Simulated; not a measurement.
# LuAu₂, a known structure type with other elements, at an estimated volume

```
Au Lu
1.0
     0.00000    3.88612    3.88612
     3.88612    0.00000    3.88612
     3.88612    3.88612    0.00000
Au Lu
4 2
Direct
  0.62500 0.62500 0.62500
  0.12500 0.62500 0.62500
  0.62500 0.62500 0.12500
  0.62500 0.12500 0.62500
  0.00000 0.00000 0.00000
  0.25000 0.25000 0.25000
```

Level: PBE, no spin polarisation; 420 eV; 8×8×8 Γ-centred mesh; fermi-dirac occupations (width 0.1 eV); the program, fixed geometry.

- Electronic structure: It is a metal, with about 4.8 states/eV a cell as the mean within 0.25 eV of the Fermi level, mostly Lu d (45 %), Au d (24 %) and Au s (15 %).
- Formation energy: -0.47 eV an atom against the elements' usual phases (free molecules for gases, crystals otherwise, with no correction for O₂ or N₂), so it is bound against them; other compounds may still compete. Relaxing would lower it.
- Charges: Bader charges in e: Lu +1.58, Au -0.79. In the mean Lu gives up most and Au takes most.
- Stress: The pressure is 7.8 GPa (compression positive), so with the atoms held at these fractions the cell would first expand.

Origin: a known structure type with other elements, at an estimated volume, so it need not be a known compound.

Time and hardware: the run behind this (6 atoms in its input) needed 63 s of wall time on one thread (processor not recorded). The program was a development build.
